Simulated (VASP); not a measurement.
Here is a VASP 6.6.1 calculation.

INCAR

```
SYSTEM = I
  PREC = Accurate
  ENCUT = 400
  EDIFF = 1E-6
  ISMEAR = 0
  SIGMA = 0.01
  LREAL = .False.
  LASPH = .True.
  NELM = 60
  ALGO = Normal
  ISIF = 2
  LWAVE = .False.
  LCHARG = .False.
  GGA = RP
  ISYM = 0
```

The input KPOINTS:

```
regular mesh
0
Gamma
  1 1 1
  0 0 0
```

Contents of POSCAR:

```
I                                       
1.0
   12.9797068966      0.0000000000      0.0000000000
    0.0000000000     13.4797068966      0.0000000000
    0.0000000000      0.0000000000     13.9797068966
  I             
     2
Selective dynamics
Direct
     0.5955224535000028    0.5389366429999995    0.5076943307999997   F   F   F
     0.4030685157086383    0.4679560877747886    0.4921907079014298   T   T   T
```

Potentials or basis: VASP PAW PBE potentials, release 64 (I).

Launch:

```console
$ cat potpaw_PBE.64/I/POTCAR > POTCAR
$ mpirun -np 1 vasp_gam > vasp.out
```

Predict the gap between the frontier levels.

1.85 eV.

Predict the largest force.

0.134 eV/Å.

Forces in eV/Å, atoms in the order of the input:
```
I    0.125  0.049  0.011
I   -0.125 -0.049 -0.011
```

Caveat: the PAW data sets were made with another functional, which shifts forces and pressure a little; spin-orbit coupling is left out, which moves the levels of the heavy elements. A hybrid or GW would open this gap; RPBE tends to underestimate it.

Cost: the RPBE single point behind this (2 atoms in its input) took 99 s of wall time on one MPI rank of Intel Xeon Platinum 8488C (Sapphire Rapids). The host was shared with other jobs.
